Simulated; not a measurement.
Runs of the program on GaF. Symmetry: F-43m, No. 216, cubic system. The conventional cell has a = 5.154 Å, b = 5.154 Å, c = 5.154 Å, α = 90.00°, β = 90.00°, γ = 90.00°. Ga (site symmetry -43m) is surrounded by 4 F at 2.23 Å. F (site symmetry -43m) is surrounded by 4 Ga at 2.23 Å. The cell was built by a generator and needn't be a form met in nature.

```csv
task,level,spin,cell,k mesh,cutoff (eV),points for each segment of the path,gap on the mesh (eV),pressure (GPa),relaxed volume (Å³/atom)
band structure,r2SCAN,"SOC, no magnetisation",as given,7 × 7 × 7,500,14,-,12.3,-
relaxation of cell and atoms,RPBE+D3(BJ),off,relaxed,9 × 9 × 9,420,-,2.71,0.0,24.31
relaxation of cell and atoms,revPBE+D3(BJ),off,relaxed,9 × 9 × 9,420,-,2.75,0.0,24.70
relaxation of cell and atoms,PBEsol+D3(BJ),off,relaxed,9 × 9 × 9,420,-,1.99,0.0,21.14
relaxation of cell and atoms,RPBE+D4,off,relaxed,9 × 9 × 9,420,-,2.42,0.0,(a)
relaxation of cell and atoms,PBEsol+D4,off,relaxed,9 × 9 × 9,420,-,(b),0.0,21.42
relaxation of cell and atoms,revPBE+D4,off,relaxed,9 × 9 × 9,420,-,2.42,0.0,22.57
band structure,LDA,off,as given,9 × 9 × 9,420,14,1.01,8.3,-
```

Alike in all rows: potentials or basis built-in PAW; smearing fermi-dirac 0.05 eV.

**Question.** Estimate the missing entries.

**Answer.** (a) 22.50; (b) 2.05.

Caveats: the PAW data sets come from PBE, with cores solved anew for the run's functional, which leaves a small shift of forces and pressure; the volume moved by over 15 % (some runs); odd divisions of the mesh miss points on the zone boundary, where band edges often lie, so the gap on the mesh can be too wide (some runs); the plane-wave basis is chosen anew once the cell has moved, so the energies of steps on either side of that aren't comparable (some runs); the k mesh misses the band edges, so the gap on the mesh is wider than the one along the path (some runs).

A k mesh can miss the band edges, and rows without SOC leave out spin-orbit coupling on Ga.

Runs at the PBE level aren't shown here.

Timing: 8 timed runs behind this (inputs of 2 atoms) took 2.9 to 24 s of wall time each (median 15 s), on 2 threads of Arm Neoverse V2. For example: LDA band structure, 2.9 s; revPBE+D4 cell relaxation, 14 s; PBEsol+D4 cell relaxation, 15 s; revPBE+D3(BJ) cell relaxation, 16 s; RPBE+D3(BJ) cell relaxation, 22 s; r2SCAN band structure with spin-orbit coupling, 24 s. Launch command: `dft run input.yaml --threads 2 --pin off --max-ram 5632MiB --backend cpu --events-out ev --progress --plain --runs-dir out`. This isn't a like-for-like benchmark. The hosts were shared, and the program was a development build.
